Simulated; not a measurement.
The system is CuO.

```
Cu O
1.0
     0.00000    2.32725    2.32725
     2.32725    0.00000    2.32725
     2.32725    2.32725    0.00000
Cu O
1 1
Direct
  0.00000 0.00000 0.00000
  0.25000 0.25000 0.25000
```

Measurements of this composition are mostly on another form, of space group No. 15.

Below is the output of the program for this cell. Logs are shortened: lines on timing, memory, paths and dates and some standing lists are left out, and cuts for length are marked.

```text
Warning: RAYON_NUM_THREADS=2 ignored (pool sized by the plan → 2); use --threads N
Engine: dft, aarch64-unknown-linux-gnu
Pseudopotentials: kind: paw
Pseudopotential: Cu, paw, valence charge 19, recommended cutoff 420 eV (normal), Cu.paw
Pseudopotential: O, paw, valence charge 6, recommended cutoff 420 eV (normal), O.paw
Functional definition: PBEsol
  exchange = pbesol_x
  correlation = pbesol_c
Crystal: 2 atoms, lattice volume = 25.209 Å³
Basis set: ecut = 420 eV, 531 PW (Γ), exchange–correlation on 48×48×48 points (8 copies of the dense FFT grid, shifted against one another)
Bands: 17, of which v1, the nominal top of the filled ones, is band 13 counted from 1 (12 counted from 0)
Symmetry: 24 space group operations
Space group: F-43m (ITA 216), of the structure as read, at distance tolerance 2.9e-5 Å
k-points: 29 of 512 (time reversal used)
Non-local potential: Cu, projectors of the file, l = 0: 3, l = 1: 2, l = 2: 3, l = 3: 1
Non-local potential: O, projectors of the file, l = 0: 2, l = 1: 2, l = 2: 1
PAW form: soft (Blöchl's): semilocal exchange-correlation on the pseudo side does not see the compensation charge
PAW frozen core: Cu, regenerated for the run's functional, and the local potential with it (the file was generated under x = pbe(κ = 0.804, μ = 0.2195149727645171), c = pbe(β = 0.06672455060314922))
PAW frozen core: O, regenerated for the run's functional, and the local potential with it (the file was generated under x = pbe(κ = 0.804, μ = 0.2195149727645171), c = pbe(β = 0.06672455060314922))
PAW one-centre angular grid: Cu, 590 points (default); XC on 64 Gauss nodes
PAW one-centre angular grid: O, 110 points (default); XC on 64 Gauss nodes
Initial density: superposition of atomic densities (neutral atoms: chi_scale 0, normalization atom), corrected by the library's trained network
Initial wavefunctions: pseudopotential atomic-orbital guess
[... 150 lines left out ...]
  E_ewald      = -3098.389916
  E_core_change = 0.241490  (= ΣΔE_core)
  E_smearing   = -0.021081  (= −TS)
  E_closure    = 0.000000  (closes the sum)
  Σ components = -7147.783677   (vs F -7147.783677, Δ=0.00e0)
--- Forces (eV/Å), atoms counted from 1 ---
  atom   1  Cu     0.00000000    -0.00000000    -0.00000000
  atom   2  O      0.00000000    -0.00000000     0.00000000
  max |Σ_I F_I| component: 9.02e-17 eV/Å
--- Stress (GPa, compression-positive) ---
      -15.678414      -0.000000      -0.000000
       -0.000000     -15.678414       0.000000
       -0.000000       0.000000     -15.678414
  P = ⅓ Tr σ = -15.6784 GPa (-156.784 kbar)
--- Band table (eV; the first three rows and the last of 29) ---
  k-point 0: bands = ["-103.4382", "-60.9644", "-60.9644", "-60.9644", "-10.0765", "3.7544", "3.7544", "3.7544", "6.3433", "6.3433", "8.8843", "8.8843", "8.8843", "8.9010", "21.8294", "21.8294", "21.8294"]
  k-point 1: bands = ["-103.4381", "-60.9650", "-60.9645", "-60.9645", "-9.9982", "3.5254", "3.7965", "3.7965", "6.3307", "6.3307", "8.2226", "8.7948", "8.7948", "9.8662", "20.5482", "21.9349", "21.9349"]
  k-point 2: bands = ["-103.4380", "-60.9666", "-60.9647", "-60.9647", "-9.8042", "3.1003", "3.8917", "3.8917", "6.3301", "6.3301", "7.4899", "8.5610", "8.5610", "11.2950", "18.4250", "21.9448", "21.9448"]
  k-point 28: bands = ["-103.4378", "-60.9677", "-60.9672", "-60.9662", "-9.3462", "3.3243", "3.6253", "4.3859", "6.1810", "6.2687", "6.6423", "6.7865", "7.6206", "15.4857", "17.1648", "18.7601", "19.3283"]
--- Elastic constants: 2 strain directions × 2 members + reference (group order 24) ---
  dense FFT box of the reference and of every strained cell: 24×24×24
  strains applied: 11, 23; error gains: componentwise 1.00 (the most a stress slope's error grows in a printed constant), spectral 1.73 (1 for all six strains in a standard setting)
  C = ∂σ_k/∂η_j (tension-positive GPa; Voigt order 11 22 33 23 13 12):
       103.777     66.499     66.499     -0.000     -0.000     -0.000
        66.499    103.777     66.499     -0.000      0.000      0.000
        66.499     66.499    103.777     -0.000      0.000      0.000
         0.000     -0.000      0.000     44.367     -0.000      0.000
         0.000      0.000     -0.000      0.000     44.367     -0.000
        -0.000      0.000     -0.000      0.000     -0.000     44.367
  reference stress σ⁰ (GPa):     15.678     15.678     15.678     -0.000      0.000      0.000
  C* (energy form; C + prestress term) asymmetry max|C*_kj − C*_jk| = 1.421e-14 GPa — a small one proves nothing (zero by symmetry where the batch's group is 432, −43m or m−3m); a large one is finite-difference/SCF noise where every solve meets its electron count
  moduli (Voigt/Reuss/Hill, GPa): K = 78.92/78.92/78.92   G = 34.08/28.58/31.33   E = 83.01   ν = 0.325
  mechanically stable: yes (min eigenvalue of sym C = 37.28 GPa)
  strain η (Voigt 11):  stress-route row diagonal C_11 = 103.78 GPa, energy-path curvature d²(F+E_count+ΔE)/dδ²/Ω₀ = 105.30 GPa
         δ    σ_11 (GPa)             F (eV)   n_scf  n_hpsi   n_pw
    -2.000e-3      15.4712       -7147.7886439       9   19051    531   relax 0 steps, max|allowed force component| 1.39e-17 eV/Å
     2.000e-3      15.8863       -7147.7787623       8   17926    531   relax 0 steps, max|allowed force component| 1.73e-17 eV/Å
  strain η (Voigt 23):  stress-route row diagonal C_44 = 44.37 GPa, energy-path curvature d²(F+E_count+ΔE)/dδ²/Ω₀ = 38.70 GPa
         δ    σ_23 (GPa)             F (eV)   n_scf  n_hpsi   n_pw
    -2.000e-3      -0.0887       -7147.7837318       8   28071    531   relax 3 steps, max|allowed force component| 1.22e-7 eV/Å
     2.000e-3       0.0887       -7147.7837318       8   28012    531   relax 2 steps, max|allowed force component| 8.86e-9 eV/Å
```

Q: What input gives this log?

A: Elastic constants with PBEsol, no spin polarisation. The files as run (others can give the same):

input.yaml
```yaml
crystal:
  lattice:
    - [0.0, 2.32725273, 2.32725273]
    - [2.32725273, 0.0, 2.32725273]
    - [2.32725273, 2.32725273, 0.0]
  atoms:
    - { symbol: Cu, position: [0.0, 0.0, 0.0] }
    - { symbol: O, position: [0.25, 0.25, 0.25] }
hamiltonian:
  xc: pbesol
  pseudopotentials: { kind: paw }
kpoints:
  mp_grid: { grid: [8, 8, 8] }
scf:
  occupations: { method: fermi_dirac, width: 0.05 }
output:
  forces: true
  stress: true
elastic:
  mode: relaxed_ion
  stencil: two_point
```

Potentials or basis: built-in PAW.
Launch:
```console
$ dft run input.yaml --threads 2 --pin off --max-ram 5632MiB --backend cpu --events-out ev --progress --plain --runs-dir out
```

Caveat: the cell is more than 3 GPa from zero pressure, which shifts response properties; elastic constants of metals need much finer meshes, so these are rough; so large a pressure means that the cell lies far from this level's equilibrium, or that cutoff or potentials fall short; the pressure holds a Pulay correction of +0.6 GPa for the finite cutoff; an odd number of electrons without spin polarisation forces a metal; a magnetic or distorted state may lie lower; the run has no spin polarisation; semilocal functionals often make such compounds metallic where correlation or magnetic order opens a gap, which also shifts bond lengths; the PAW data sets come from PBE, with cores solved anew for the run's functional, which leaves a small shift of forces and pressure.

The PBEsol elastic-constant run behind this (2 atoms in its input) took 19 s on 2 threads of Arm Neoverse V1, with a peak memory of 0.35 GiB. The host was shared, so the time is rough. The program was a development build.
